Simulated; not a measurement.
Sr, dhcp: geometry optimisation

Computed with DFT, PBEsol, plane waves (420 eV) with PAW, scalar-relativistic. (PAW data from PBE, frozen cores regenerated.)

k-point mesh 9×9×3, Fermi-Dirac smearing 0.1 eV, no spin polarisation. Cell and atoms relax.

Starting structure:

```yaml
crystal:
  lattice:
    - [4.3025266259, 0.0, 0.0]
    - [-2.1512633129, 3.7260973585, 0.0]
    - [0.0, 0.0, 14.0520519602]
  atoms:
    - { symbol: Sr, position: [0.0, 0.0, 0.0] }
    - { symbol: Sr, position: [0.0, 0.0, 0.5] }
    - { symbol: Sr, position: [0.3333333333, 0.6666666667, 0.25] }
    - { symbol: Sr, position: [0.6666666667, 0.3333333333, 0.75] }
hamiltonian:
  xc: pbesol
  pseudopotentials:
    kind: paw
    paw:
      Sr: "pseudopotentials/Sr.paw"
basis:
  ecutwfc: 420
  fft_grid_basis: typed
kpoints:
  mp_grid: { grid: [9, 9, 3], shift: [0, 0, 0] }
magnetization:
  spin_polarized: false
scf:
  occupations: { method: fermi_dirac, width: 0.1 }
relax:
  max_steps: 60
  f_tol: 0.01
  cell: {}
```

What cell does the relaxation end in?

P6_3/mmc with a = 4.195 Å, c = 13.728 Å (c/a = 3.272); 52.30 Å³ per atom against 56.32 at the start (-7.1 %).

How much energy does the relaxation gain?

10.7 meV per atom.

Run time: the PBEsol relaxation behind this (4 atoms in its input) needed 7.8 s on 2 threads of Intel Xeon 6975P-C (Granite Rapids). The host was shared, and the program was a development build.
